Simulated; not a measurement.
Level of theory: DFT PBE, scalar-relativistic, plane waves, PAW. Settings: cutoff 420 eV, Γ-centred meshes spaced at most about 0.3 Å⁻¹, and about 0.25 Å⁻¹ or finer for metals (2π included), Gaussian smearing. No spin polarisation in the final relaxations.

Temperature and zero-point effects are left out. All come from trial cells, and lower structures may exist.

Problem. Order these relaxed structures of CaTaO by energy, lowest first, with the energy over the lowest of them.
A.

```
Ca Ta O
1.0
     3.41859    0.00000    0.00000
     0.00000    3.41859    0.00000
     0.00000    0.00000    4.17030
Ca Ta O
1 1 1
Direct
  0.00000 0.00000 0.00000
  0.50000 0.50000 0.50000
  0.50000 0.50000 0.00000
```

B.

```
Ca Ta O
1.0
     3.49154    0.00000    0.00000
    -1.74577    3.02376    0.00000
     0.00000    0.00000   11.60276
Ca Ta O
2 2 2
Direct
  0.00000 0.00000 0.16325
  0.00000 0.00000 0.83675
  0.66667 0.33333 0.41788
  0.33333 0.66667 0.58212
  0.33333 0.66667 0.75699
  0.66667 0.33333 0.24301
```

C.

```
Ca Ta O
1.0
     3.97252    0.00000    0.00000
     0.00000    3.97252    0.00000
     0.00000    0.00000    6.82712
Ca Ta O
2 2 2
Direct
  0.00000 0.00000 0.75000
  0.00000 0.00000 0.25000
  0.50000 0.50000 0.00000
  0.50000 0.50000 0.50000
  0.50000 0.00000 0.50000
  0.00000 0.50000 0.00000
```

Solution. B (0 meV/atom), A (119 meV/atom), C (298 meV/atom). Forms: B P-3m1; A P4/mmm; C P4_2/mmc. Counting O atoms around Ca and Ta (those within 1.25 times the shortest such distance or 1.15 times the sum of covalent radii): B has Ca 3, Ta 1; A has Ca 4, Ta 2; C has Ca 4, Ta 2.

Spin–orbit coupling, which can matter for Ta, is left out. In P4/mmm an odd number of electrons in the primitive cell allows no gap without spin; a larger cell or a magnetic state could open one. Cells relaxed within their symmetry can be saddle points. Some types were kept out of the candidates beforehand, so the set may lack a known form.

Cost: 3 of the runs behind this (PBE cell relaxation; inputs of 3 to 6 atoms) took 61 s to 1.9 min of wall time each, on one thread of Intel Xeon Platinum 8259CL (Skylake/Cascade Lake). Launch command: `dft run input.yaml --threads 1 --pin off --max-ram 2560MiB --backend cpu --events-out ev --progress --plain --runs-dir out`. The hosts were shared, so the times are rough. The program was a development build.
